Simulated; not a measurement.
Two states of GdMg₂

```xyz
6
Lattice="-0.0069 4.2745 4.4313 4.2600 0.0758 4.3486 4.3405 4.2723 -0.0047" Properties=species:S:1:pos:R:3 pbc="T T T"
Mg    5.6181    5.3722    4.9056
Mg    5.1124    3.4782    3.5910
Mg    3.0658    3.3850    6.0763
Mg    3.3767    5.4178    3.1163
Gd    0.2308    4.3437    4.4356
Gd    2.3098    2.2122    1.9359
```

Single point with PBE. Cutoff 420 eV, PAW datasets, 4×4×4 Γ-centred k mesh, tetrahedron filling.

State A: Gd5 up, Gd6 down (collinear spin). State B: Gd5 up, Gd6 up (collinear spin).

Problem. Compare the two self-consistent states.

Solution. State A is lower by 1.1 meV an atom at zero smearing. So small a gap isn't resolved on this mesh where a state is a metal.

```csv
state,free energy (meV/atom),largest moment in a small sphere (μB),net moment (μB/cell),gap on mesh (eV),pressure (GPa),largest force (eV/Å)
A,0.0,7.08,0.01,metal,2.7,3.13
B,1.1,7.23,15.56,metal,2.8,3.16
```

Origin: a strained cell with displaced atoms, so it need not be a known compound. Caveats: empty levels are not fully converged; the k mesh is coarse if the cell is a metal; atoms or cell far from equilibrium; forces and stress under tetrahedra may miss the slope of the energy; f shells without a U or exact exchange are poorly placed.

Of two timed runs behind this (inputs of 6 atoms), the shorter took 2.1 min of wall time and the longer 2.5 min, on one thread of Arm Neoverse V2. Launch command: `dft run input.yaml --threads 1 --pin off --max-ram 2560MiB --backend cpu --events-out ev --progress --plain --runs-dir out`. The hosts were shared, so the times are rough. The program was a development build.
